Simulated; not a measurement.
Input

```yaml
crystal:
  lattice:
    - [2.4583938885, 0.0, 0.0]
    - [-1.2291969442, 2.12903156, 0.0]
    - [0.0, 0.0, 3.9606905031]
  atoms:
    - { symbol: Co, position: [0.3333333333, 0.6666666667, 0.25] }
    - { symbol: Co, position: [0.6666666667, 0.3333333333, 0.75] }
hamiltonian:
  xc: pbe
  pseudopotentials:
    kind: paw
    paw:
      Co: "pseudopotentials/Co.paw"
basis:
  ecutwfc: 420
  fft_grid_basis: typed
kpoints:
  mp_grid: { grid: [24, 24, 13], shift: [0, 0, 0] }
magnetization:
  spin_polarized: false
scf:
  occupations: { method: fermi_dirac, width: 0.1 }
```

Output

```
Engine: dft, x86_64-unknown-linux-gnu
Pseudopotentials: kind: paw
Pseudopotential: Co, paw, valence charge 17, recommended cutoff 420 eV (normal) 
Functional definition: PBE
  parameter kappa = 0.804
  parameter beta = 0.06672455060314922
  exchange = pbe_x(kappa = kappa, mu = beta*pi^2/3)
  correlation = pbe_c(beta = beta)
Crystal: 2 atoms, lattice volume = 20.730 Å³
Basis set: ecut = 420 eV, 391 PW (Γ)
Bands: 21, of which v1, the nominal top of the filled ones, is band 17 counted from 1 (16 counted from 0)
Symmetry: 24 space group operations
Space group: P63/mmc (ITA 194), of the structure as read, at distance tolerance 2.7e-5 Å
k-points: 427 of 7488
Non-local potential: Co, projectors of the file, l = 0: 3, l = 1: 2, l = 2: 3, l = 3: 1
PAW form: soft (Blöchl's): semilocal exchange-correlation on the pseudo side does not see the compensation charge
PAW one-centre angular grid: Co, 590 points (default); XC on 64 Gauss nodes
Initial density: superposition of atomic densities (neutral atoms: chi_scale 0, normalization atom), corrected by the library's trained network
Initial wavefunctions: pseudopotential atomic-orbital guess
Functional: x = pbe(κ = 0.804, μ = 0.2195149727645171), c = pbe(β = 0.06672455060314922)
SCF iter   1: F=—  HF=-10251.956233 eV  |F-HF|=—  |Δ(HF+E_count)|=         —  Δρ=4.38e-3  dr2=9.76e-4  ethr=1.77e-3  ⟨swp⟩=4.3  Hψ=32872  notcnv=0
SCF iter   2: F=—  HF=-10251.957219 eV  |F-HF|=—  |Δ(HF+E_count)|=   9.86e-4  Δρ=2.50e-3  dr2=3.19e-4  ethr=2.87e-6  ⟨swp⟩=2.2  Hψ=19854  notcnv=0
SCF iter   3: F=—  HF=-10251.957424 eV  |F-HF|=—  |Δ(HF+E_count)|=   2.05e-4  Δρ=3.01e-4  dr2=5.06e-6  ethr=9.37e-7  ⟨swp⟩=2.2  Hψ=12255  notcnv=0
SCF iter   4: F=—  HF=-10251.957420 eV  |F-HF|=—  |Δ(HF+E_count)|=   3.82e-6  Δρ=1.21e-4  dr2=7.53e-7  ethr=1.49e-8  ⟨swp⟩=2.3  Hψ=14116  notcnv=0
iter 5 did not close the SCF: its close was put off for the readings that it lacked (scf_convergence_deferred on its scf_iter line)
SCF iter   5: F=-10251.957420 eV  HF=-10251.957420 eV  |F-HF|=2.32e-9  |Δ(HF+E_count)|=   1.75e-7  Δρ=1.94e-5  dr2=2.62e-8  ethr=2.22e-9  ⟨swp⟩=1.8  Hψ=14093  notcnv=0
SCF iter   6: F=-10251.957420 eV  HF=-10251.957420 eV  |F-HF|=1.49e-9  |Δ(HF+E_count)|=   1.06e-8  Δρ=5.85e-6  dr2=2.79e-9  ethr=7.70e-11  ⟨swp⟩=1.0  Hψ=24741  notcnv=0
SCF 1 converged in 6 iterations: F = -10251.957420 eV  dr2 = 2.79e-9
SCF converged after 6 iterations
Free energy (F): -10251.957420 eV
Harris-Foulkes:  -10251.957420 eV  (|F-HF|=1.49e-9)
Internal energy: -10251.779822 eV  (E = F + TS)
E sigma→0 (E₀):  -10251.868621 eV
Entropy (-TS):   -0.177598 eV (-88.799 meV/atom)
Fermi energy:    19.702806 eV
--- Per-component energies (eV) ---
  E_band       = -455.480851
  E_kinetic    = 910.891585
  E_local      = -5531.308856  (includes V_loc(G=0)·N_el)
  E_nonlocal   = 905.462446
  E_hartree    = 2323.181435
  E_xc         = -319.201481
  E_vxc        = -412.009583  (∫ρ·V_xc dr)
  E_paw        = -3028.495322  (= ΣΔE_a)
  E_vpaw       = -974.883924  (= ΣTr[D̂ρ^β])
  E_aug_tail   = 0.000155  (compensation charges beyond the density's cutoff)
  E_ewald      = -5512.309784
  E_smearing   = -0.177598  (= −TS)
  E_closure    = -0.000000  (closes the sum)
  Σ components = -10251.957420   (vs F -10251.957420, Δ=0.00e0)
```

Time and hardware: the run behind this (2 atoms in its input) needed 13 s of wall time on one thread (processor not recorded). The program was a development build.
